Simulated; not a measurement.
**Structures of RbIr3: which is lowest?**

Plane-wave DFT with scalar-relativistic PAW potentials, cutoff 420 eV, Γ-centred meshes chosen by cell and gap, Gaussian smearing with energies taken to zero width. Every cell was relaxed (cell and atoms) in a run of its own, within the symmetry of its start. Functional: PBE.

Relaxed structures (starts from databases or built by putting these elements on another compound's sites):
A. P6_3/mmc, 8 atoms in the computed cell, a = 7.808 Å, c = 4.483 Å; sites (symmetry × multiplicity) Rb -6m2 × 2, Ir mm2 × 6; start: built
B. Fm-3m, 4 atoms in the computed cell, a = 6.578 Å; sites (symmetry × multiplicity) Rb m-3m × 4, Ir -43m × 8 + m-3m × 4; start: built

Problem. Rank them by energy. Could pressure change the order?

Solution.
| structure | group | E − E(lowest) (meV/atom) | V (Å³/atom) | gap on mesh (eV) |
| --- | --- | --- | --- | --- |
| A | P6_3/mmc | 0.0 | 29.58 | 0.00 |
| B | Fm-3m | 488 | 17.79 | 0.00 |

A is lowest, 488 meV/atom under B. B is denser by 11.79 Å³/atom, so pressure favours it: ΔE/ΔV, with ΔE in eV and 1 eV/Å³ = 160.2 GPa, gives about 7 GPa for equal enthalpy if both cells were rigid, a rough figure since the two compress differently. Other structures may lie lower than all of these, and vibrations aren't counted.

Spin-orbit coupling is left out, which matters for the bands of heavy elements.

Time and hardware: of two timed runs behind this (PBE cell relaxation; inputs of 4 to 8 atoms), the shorter took 18 s of wall time and the longer 3 min, on one thread of Arm Neoverse V1 or Intel Xeon 6975P-C (Granite Rapids). Launch command: `dft run input.yaml --threads 1 --pin off --max-ram 2560MiB --backend cpu --events-out ev --progress --plain --runs-dir out`. The hosts were shared with other jobs. The program was a development build.
